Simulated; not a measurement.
All numbers below come from an electronic-structure code, DFT PBE, scalar-relativistic, plane waves, PAW. All cells share a 420 eV cutoff and Γ-centred k meshes spaced at most about 0.3 Å⁻¹ (about 0.25 or finer for metals, 2π included). No spin polarisation.

Each guess is relaxed in cell and atoms at zero pressure, on a coarse mesh first where it starts far from rest and then on a converged one. The steps can't lower the symmetry of the start, but it can rise. Energies are static (0 K, no zero-point motion).

Two unrelaxed guesses for LuHf4O:

A.

Space group F-43m (No. 216). a = 7.660 Å, b = 7.660 Å, c = 7.660 Å, α = 90.00°, β = 90.00°, γ = 90.00°
```
atom  site  symmetry       x       y       z
  Lu    4d      -43m  0.2500  0.2500  0.7500
  Hf   16e       .3m  0.1249  0.3751  0.3751
   O    4b      -43m  0.5000  0.0000  0.0000
```

B.

Space group P4/mmm (No. 123). a = 2.984 Å, b = 2.984 Å, c = 11.246 Å, α = 90.00°, β = 90.00°, γ = 90.00°
```json
{"atom": "Lu", "site": "1b", "symmetry": "4/mmm", "x": "0.0000", "y": "0.0000", "z": "0.5000"}
{"atom": "Hf", "site": "2h", "symmetry": "4mm", "x": "0.5000", "y": "0.5000", "z": "0.3645"}
{"atom": "Hf", "site": "2h", "symmetry": "4mm", "x": "0.5000", "y": "0.5000", "z": "0.8643"}
{"atom": "O", "site": "1a", "symmetry": "4/mmm", "x": "0.0000", "y": "0.0000", "z": "0.0000"}
```

Task: Do they relax into the same structure? If not, which is lower?

Result: No. B ends lower, by 0.75 eV/atom. A: F-43m at 18.7 Å³/atom → F-43m at 23.5 Å³/atom; B: P4/mmm at 16.7 Å³/atom → P4/mmm at 20.3 Å³/atom. The shortest distance is 2.85 Å (Hf–Hf) in the end of A and 2.56 Å (Hf–O) in the end of B. End of A. Conventional cell: a = 8.264 Å. Lu has 12 Hf at 3.42 Å and 4 O at 3.58 Å; around Hf lie 6 Hf at 2.85–2.99 Å, 3 Lu at 3.42 Å and 3 O at 3.43 Å; O has 12 Hf at 3.43 Å and 4 Lu at 3.58 Å (long contacts). End of B. Conventional cell: a = 3.012 Å, c = 13.453 Å. Lu has 4 Lu at 3.01 Å and 8 Hf at 3.24 Å; Hf on its first site is surrounded by 5 Hf at 2.86–3.01 Å and 4 Lu at 3.24 Å; O has 8 Hf at 2.56 Å and 4 O at 3.01 Å; 1 more site not described.

Ends held by symmetry can be saddle points. Neither end is the lowest form computed: that has space group P-6m2 (No. 187) and lies 38 meV/atom below the better end. These runs have no spin–orbit coupling, which can matter for Hf. A magnetic state wasn't ruled out in cells without spin, among them P4/mmm, F-43m. Some candidate types were left out of the draw beforehand, so a known form may be missing.
